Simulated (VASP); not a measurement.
# YN: direct gap against volume per atom

Results calculated with VASP 6.6.1, not measured. Plane-wave PAW density functional theory at fixed atoms, no spin polarisation, Gamma-centred mesh; band v is the last by electron count, c the next, levels count from the top of v, gaps are read over the k mesh and the listed points, a negative gap is an overlap (a metal).

Cell of the first row (space group Fm-3m, No. 225):
```
CELL_PARAMETERS angstrom
0.00000 2.35010 2.35010
2.35010 0.00000 2.35010
2.35010 2.35010 0.00000
ATOMIC_POSITIONS crystal
Y 0.00000 0.00000 0.00000
N 0.50000 0.50000 0.50000
```

Settings of every row: functional PBE; spin orbit no; screening parameter 0 Å⁻¹; occupations Fermi-Dirac; smearing width 0.02 eV; wave cutoff 520 eV; datasets recommended PBE set; valence electrons 16; k mesh a 10; k mesh b 10; k mesh c 10.

Point:
| name | a (reciprocal cell vector) | b (reciprocal cell vector) | c (reciprocal cell vector) |
| --- | --- | --- | --- |
| Gamma | 0 | 0 | 0 |
| X | 0.5 | 0 | 0.5 |
| K | 0.375 | 0.375 | 0.75 |
| L | 0.5 | 0.5 | 0.5 |
| W | 0.5 | 0.25 | 0.75 |
| PBE-CBM | 0 | 0.5 | 0.5 |

Limits: semilocal functionals tend to give too small a gap; the cell comes from a prototype or a list of computed structures and needn't be the stable phase.

| row | volume per atom (Å³) | direct gap (eV) | band gap (eV) |
| --- | --- | --- | --- |
| 1 | 12.98 | 0.223 | -0.043 |
| 2 | 13.39 | 0.327 | 0.023 |
| 3 | 13.808 | ? | ? |
| 4 | 14.235 | 0.509 | 0.143 |
| 5 | 14.671 | 0.588 | 0.196 |
| 6 | 15.116 | 0.659 | 0.245 |
| 7 | 15.569 | 0.722 | 0.29 |
| 8 | 16.031 | 0.778 | 0.33 |
| 9 | 16.503 | 0.828 | 0.366 |

Question: what direct gap should row 3 give?

Worked fit of direct gap. Take t = volume per atom − 15, in Å³. The shown rows have t = -2.02, -1.61, -0.765, -0.329, 0.116, 0.569, 1.031, 1.503. Least squares give direct gap = 0.6419 + 0.15818 × t − 0.02386 × t² eV; a straight line predicts inner rows, each left out in turn, worse (root mean square 0.026 against 0.0022 eV). The rows lie off it by -0.002, 0.002, 0.002, 0.001, -0.001, -0.002, -0.002, 0.002. The withheld row has t = -1.192, so the fit gives 0.6419 + 0.15818 × (-1.192) − 0.02386 × (-1.192)² = 0.419 eV.

The calculation gave 0.422 eV. The fit lies 0.003 eV (0.5 % of the column's range) below it; its largest miss of a shown row is 0.002 eV.

The other values of row 3: band gap 0.085 eV.

Run times: 8 timed runs behind this (PBE single point; inputs of 2 atoms) took 23 to 38 s of wall time each (median 30 s), on one MPI rank of Intel Xeon Platinum 8488C. Launch command: `mpirun -np 1 vasp_std`. The hosts were shared with other jobs.
